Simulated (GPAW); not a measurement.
# ZrB (Pmm2) in GPAW: further runs

The runs below take ZrB through band structure, with LDA, PBE, BLYP, AM05, PW91.

Everything below comes from runs of GPAW 26.7.0. Logs are shortened: lines on timing, memory, paths and dates and some standing lists are left out, and cuts for length are marked. The log counts tension as positive stress, the text compression.

## (1) The structure

The structure is orthorhombic, space group Pmm2 (No. 25). The conventional cell has a = 3.306 Å, b = 3.355 Å, c = 2.943 Å, α = 90.00°, β = 90.00°, γ = 90.00°. Around Zr (site symmetry mm2) lie 8 B at 2.60 to 2.99 Å and 2 Zr at 2.94 Å. B (site symmetry mm2) is surrounded by 8 Zr at 2.60 to 2.99 Å and 2 B at 2.94 Å.

The cell was built by a generator and needn't be a form met in nature.

## (2) Band structure, LDA

run.py

```python
from ase import Atoms
from ase.dft.bandgap import bandgap
from ase.io import write
from ase.units import GPa
from gpaw import GPAW, PW

atoms = Atoms(['Zr', 'B'],
              cell=[[3.30628789, 0.0, 0.0],
                    [0.0, 3.35484189, 0.0],
                    [0.0, 0.0, 2.94334259]],
              scaled_positions=[[0.0, 0.5, 0.14302014],
                                [0.5, 0.0, 0.76846692]],
              pbc=True)

calc = GPAW(mode=PW(800),
            xc='LDA',
            kpts={'size': (7, 7, 8), 'gamma': True},
            occupations={'name': 'fermi-dirac', 'width': 0.05},
            nbands=17,
            convergence={'density': 1e-05, 'energy': 1e-05},
            maxiter=150,
            txt='gpaw.txt')
atoms.calc = calc
energy = atoms.get_potential_energy()
forces = atoms.get_forces()
stress = atoms.get_stress()
calc.write('gs.gpw')
write('result.traj', atoms)
print(f'Energy: {energy:.6f} eV')
print('Forces (eV/A):')
print(forces.round(4))
print('Stress (GPa):', (stress / GPa).round(3))
print('Fermi level:', round(calc.get_fermi_level(), 4), 'eV')
print(f'Gap: {bandgap(calc)[0]:.4f} eV, direct: {bandgap(calc, direct=True)[0]:.4f} eV')

path = atoms.cell.bandpath('GXSYGZURTZ,YT,UX,SR', npoints=100, eps=1e-4)
bs_calc = calc.fixed_density(kpts=path, symmetry='off', nbands=27,
                             convergence={'bands': 'CBM+6.0', 'eigenstates': 1e-6}, txt='bands.txt')
bs = bs_calc.band_structure()
bs.write('bs.json')
print(f'Gap on the path: {bandgap(bs_calc)[0]:.4f} eV')
```

Potentials or basis: the program's PAW data sets (release 1.2.1) made for this functional, pw.

Started as:

```console
> OMP_NUM_THREADS=1 python run.py
```

gpaw.txt:

```text
__  _  _
 | _ |_)|_||  |
 |__||  | ||/\| - 26.7.0

Input parameters:
  mode=PW(ecut=800.0),
  convergence={'density': 1e-05, 'energy': 1e-05},
  kpts=MonkhorstPack(size=(7, 7, 8), gamma=True),
  maxiter=150,
  nbands=17,
  occupations=Occupations(name='fermi-dirac', width=0.05),
  xc=XC(name='LDA')

Diagonalizing LCAO Hamiltonian
Converting LCAO to pw mode
   .-------.
  /|       |
 * |       |
 | | B     |
 |Zr-------.
 |/       /
 *-------*

Atoms  # Å, Bohr magnetons
|   | symbol |        x |        y |        z |    initial magnetic moments |
|---|--------|----------|----------|----------|-----------------------------|
| 0 |     Zr | 0.000000 | 1.677421 | 0.420957 | ( 0.0000,  0.0000,  0.0000) |
| 1 |      B | 1.653144 | 0.000000 | 2.261861 | ( 0.0000,  0.0000,  0.0000) |

Unit cell  # Å
| periodic |        x |        y |        z |  lengths |    angles |
|----------|----------|----------|----------|----------|-----------|
|      yes | 3.306288 | 0.000000 | 0.000000 | 3.306288 | 90.000000 |
|      yes | 0.000000 | 3.354842 | 0.000000 | 3.354842 | 90.000000 |
|      yes | 0.000000 | 0.000000 | 2.943343 | 2.943343 | 90.000000 |

Number of symmetries: 4
Symmetry operations  # r_c * U_cc + t_c -> r_c
|   | kind |            matrix            |
|---|------|------------------------------|
| 0 |  E   |  1, 0, 0,  0, 1, 0,  0, 0, 1 |
| 1 |  σ   |  1, 0, 0,  0,-1, 0,  0, 0, 1 |
| 2 |  σ   | -1, 0, 0,  0, 1, 0,  0, 0, 1 |
| 3 |  C2  | -1, 0, 0,  0,-1, 0,  0, 0, 1 |

BZ-sampling:
  Number of BZ points: 392
  Number of IBZ points: 80

  Monkhorst-Pack size: [7, 7, 8]
  Monkhorst-Pack shift: [0.0, 0.0, 0.0625]

K-points  # in reciprocal-cell coordinates
|     |                                coordinates |     weight |
|-----|--------------------------------------------|------------|
|   0 | (  0.00000000,   0.00000000,   0.00000000) | 0.00255102 |
|   1 | (  0.00000000,   0.00000000,   0.12500000) | 0.00510204 |
|   2 | (  0.00000000,   0.00000000,   0.25000000) | 0.00510204 |
|   3 | (  0.00000000,   0.00000000,   0.37500000) | 0.00510204 |
|   4 | (  0.00000000,   0.00000000,   0.50000000) | 0.00255102 |
|   5 | (  0.00000000,   0.14285714,   0.00000000) | 0.00510204 |
|   6 | (  0.00000000,   0.14285714,   0.12500000) | 0.01020408 |
|   7 | (  0.00000000,   0.14285714,   0.25000000) | 0.01020408 |
|   8 | (  0.00000000,   0.14285714,   0.37500000) | 0.01020408 |
|   9 | (  0.00000000,   0.14285714,   0.50000000) | 0.00510204 |
| ... |                                            |            |
|  79 | (  0.42857143,   0.42857143,   0.50000000) | 0.01020408 |

Plane wave coefficients: 1694
Cutoff: 800.0 eV

Spin-components: 1 (collinear spins)
Bands:           17
Projectors:      11
Spin-degeneracy: 2
Datatype:        complex128

Parallelization:
  kpt:    1
  domain: 1
  band:   1

Density:
  Valence electrons: 15.0
  Components: 1
  Grid points: [24 24 20]
  Charge: 0.0  # |e|

Potential:
  Grid points: [24 24 20]

species:
  Zr:
    name:    Zirconium
    Z:       40.0
    valence: 12
    core:    28
    charge:  0.0  # [|e|]
    compensation charges:
      type: gauss
      rc: 0.40  # [Å]
      lmax: 2
    cutoffs:
      filter: 2.39  # [Å]
      core: 1.59  # [Å]
    projectors
    | kind |    occ | energy [eV] | rcut [Å] |
    |------|--------|-------------|----------|
    |   4s |  2.000 |     -54.491 |    1.323 |
    |   5s |  2.000 |      -4.587 |    1.323 |
    |   4p |  6.000 |     -32.510 |    1.334 |
    |   5p |  0.000 |      -1.548 |    1.334 |
    |   4d |  2.000 |      -3.736 |    1.244 |
    |    d |        |      23.475 |    1.244 |

    Using partial waves for Zr as LCAO basis

  B:
    name:    Boron
    Z:       5.0
    valence: 3
    core:    2
    charge:  0.0  # [|e|]
    compensation charges:
      type: gauss
      rc: 0.20  # [Å]
      lmax: 2
    cutoffs:
      filter: 1.14  # [Å]
      core: 1.42  # [Å]
    projectors
    | kind |    occ | energy [eV] | rcut [Å] |
    |------|--------|-------------|----------|
    |   2s |  2.000 |      -9.383 |    0.635 |
    |   2p |  1.000 |      -3.714 |    0.635 |
    |    s |        |      17.828 |    0.635 |
    |    p |        |      23.498 |    0.635 |
    |    d |        |       0.000 |    0.635 |

    Using partial waves for B as LCAO basis

Reference energy: -98449.176980  # eV

eigensolver:
  PPCG
  Converge bands: occupied
  niter=2

density mixing:
  MSR1-Mixer
  Pratt-step length: 0.05
  Maximum mixing coefficient: 0.75
  Old densities: 10
  SVD Regularization: 0.005
  Good broyden scale: 1.0
  Trust region scale: 1.0
  Backstep threshold: 4.0
  History deletion threshold: 6.0
  Fourier metric: weight=20.0, sigma=0.015

occupation numbers:
  Fermi-Dirac:
    width: 0.0500  # eV

poisson solver:
  ecut: 6400.0  # eV

xc functional:
  name: None

convergence criteria:
- Maximum integral of absolute [dens]ity change: 1e-05 electrons / valence electron
- Maximum [total energy] change in last 3 cyles: 1e-05 eV / valence electron
- Maximum integral of absolute [eigenst]ate change: 4e-08 eV^2 / valence electron
maximum number of iterations: 150

SCF iterations
|iter     | |      energy | eigst |  dens |
|---------|-|-------------|-------|-------|
|iter:   1| |  -15.532483 | +0.03 |       |
|iter:   2| |  -15.360313 | -1.83 | -1.03 |
|iter:   3| |  -15.020071 | -1.67 | -1.10 |
|iter:   4| |  -15.007018 | -2.80 | -1.59 |
|iter:   5| |  -15.005855 | -3.35 | -1.89 |
|iter:   6| |  -15.006114 | -4.51 | -2.44 |
|iter:   7| |  -15.006110 | -5.77 | -3.28 |
|iter:   8| |  -15.006111c| -7.43c| -4.18 |
|iter:   9| |  -15.006111c| -7.46c| -4.74 |
|iter:  10| |  -15.006111c| -8.54c| -5.44c|

Converged in 10 steps
Energy contributions relative to reference atoms: (reference = -98449.176980)

Energy contributions:
  Kinetic:          -5.670797
  Coulomb:           3.169393
  Zero:              0.377511
  External:          0.000000
  Xc:              -12.874146
  Entropy:          -0.016142
  Spinorbit:         0.000000
  ----------------------------
  Free energy:     -15.014182
  Extrapolated:    -15.006111

dipole moment: (-12.085546, -5.186991, -4.922890)  # |e|*Ang

Fermi level: 8.031
Eigenvalues  # (at kpt = [0.000, 0.000, 0.000])
| band index |      eig [eV] | occ [0-2] |
|------------|---------------|-----------|
|          0 |       -40.568 |     2.000 |
|          1 |       -18.490 |     2.000 |
|          2 |       -18.473 |     2.000 |
|          3 |       -18.074 |     2.000 |
|          4 |        -0.629 |     2.000 |
|          5 |         6.414 |     2.000 |
|          6 |         6.734 |     2.000 |
|          7 |         9.577 |     0.000 |
|          8 |         9.771 |     0.000 |
|          9 |        11.297 |     0.000 |
|         10 |        12.614 |     0.000 |
|         11 |        12.633 |     0.000 |
|         12 |        12.708 |     0.000 |
|         13 |        15.923 |     0.000 |
|         14 |        20.547 |     0.000 |
|        ... |               |           |
|         16 |        24.059 |     0.000 |

No gap
No difference between direct/indirect transitions

Forces  # eV/Ang
|       x |       y |        z |
|---------|---------|----------|
| 0.00000 | 0.00000 |  0.10293 |  # Zr   0
| 0.00000 | 0.00000 | -0.10285 |  # B    1

Stress tensor  # eV/Ang^3
|        x |        y |        z |
|----------|----------|----------|
| 0.137446 | 0.000000 | 0.000000 |
| 0.000000 | 0.137949 | 0.000000 |
| 0.000000 | 0.000000 | 0.148492 |

# Writing to gs.gpw (mode='')
```

stdout:

```text
Energy: -15.006111 eV
Forces (eV/A):
[[ 0.      0.      0.1029]
 [ 0.      0.     -0.1028]]
Stress (GPa): [22.021 22.102 23.791  0.     0.     0.   ]
Fermi level: 8.0311 eV
Gap: 0.0000 eV, direct: 0.0000 eV
Gap on the path: 0.0000 eV
```

bands.txt:

```text
Diagonalizing LCAO Hamiltonian
Converting LCAO to pw mode
convergence criteria:
- Maximum integral of absolute [eigenst]ate change: 1e-06 eV^2 / valence electron
maximum number of iterations: 150

SCF iterations
|iter     | |      energy | eigst |  dens |
|---------|-|-------------|-------|-------|
|iter:   1| |             | +0.16 |       |
[... 105 lines left out ...]
         [0.5       , 0.11111111, 0.5       ],
         [0.5       , 0.16666667, 0.5       ],
         [0.5       , 0.22222222, 0.5       ],
         [0.5       , 0.27777778, 0.5       ],
         [0.5       , 0.33333333, 0.5       ],
         [0.5       , 0.38888889, 0.5       ],
         [0.5       , 0.44444444, 0.5       ],
         [0.5       , 0.5       , 0.5       ]])),
  maxiter=150,
  nbands=27,
  occupations=Occupations(name='fermi-dirac', width=0.05),
  symmetry=Symmetry(point_group=False, time_reversal=False),
  xc=XC(name='LDA')
```

Run time: 75 s. Hardware: 1 thread of Arm Neoverse V1, shared host; peak memory 0.33 GiB.

Results:

* Free energy: -15.0142 eV
* Pressure: -22.6 GPa
* Largest force: 0.103 eV/Å
* Band gap along the path: none (metal or under the smearing width)

Forces on the atoms (eV/Å):
```
Zr   0.000  0.000  0.103
B    0.000  0.000 -0.103
```

Levels at the corners of the path, in eV from the Fermi level:
```
point  band 4  band 5  band 6  band 7  band 8  band 9  band 10  band 11  band 12  band 13
    Γ  -26.11   -8.66   -1.62   -1.30    1.55    1.74     3.27     4.58     4.60     4.68
    X  -26.39   -5.49   -4.03   -0.55   -0.35   -0.04     3.85     6.25     6.25     6.75
    S  -26.36   -5.67   -1.70   -1.52    0.59    0.88     1.28     4.17     4.46     5.73
    Y  -26.07   -6.04   -4.55   -1.03   -0.79    1.86     4.59     4.62     5.73     7.97
    Γ  -26.11   -8.66   -1.62   -1.30    1.55    1.74     3.27     4.58     4.60     4.68
    Z  -26.08   -6.13   -4.58   -0.84   -0.82    1.86     4.30     4.67     5.75     7.96
    U  -26.35   -5.73   -1.77   -1.54    0.50    1.07     1.38     4.32     4.60     5.52
    R  -26.68   -4.11   -3.47   -3.43   -2.13    5.04     5.09     5.23     6.27     7.45
    T  -26.05   -6.63   -1.61   -1.54   -1.07    3.18     3.26     4.03     4.90     6.87
    Z  -26.08   -6.13   -4.58   -0.84   -0.82    1.86     4.30     4.67     5.75     7.96
    Y  -26.07   -6.04   -4.55   -1.03   -0.79    1.86     4.59     4.62     5.73     7.97
    T  -26.05   -6.63   -1.61   -1.54   -1.07    3.18     3.26     4.03     4.90     6.87
    U  -26.35   -5.73   -1.77   -1.54    0.50    1.07     1.38     4.32     4.60     5.52
    X  -26.39   -5.49   -4.03   -0.55   -0.35   -0.04     3.85     6.25     6.25     6.75
    S  -26.36   -5.67   -1.70   -1.52    0.59    0.88     1.28     4.17     4.46     5.73
    R  -26.68   -4.11   -3.47   -3.43   -2.13    5.04     5.09     5.23     6.27     7.45
```

(Continued in part 2 of 2.)
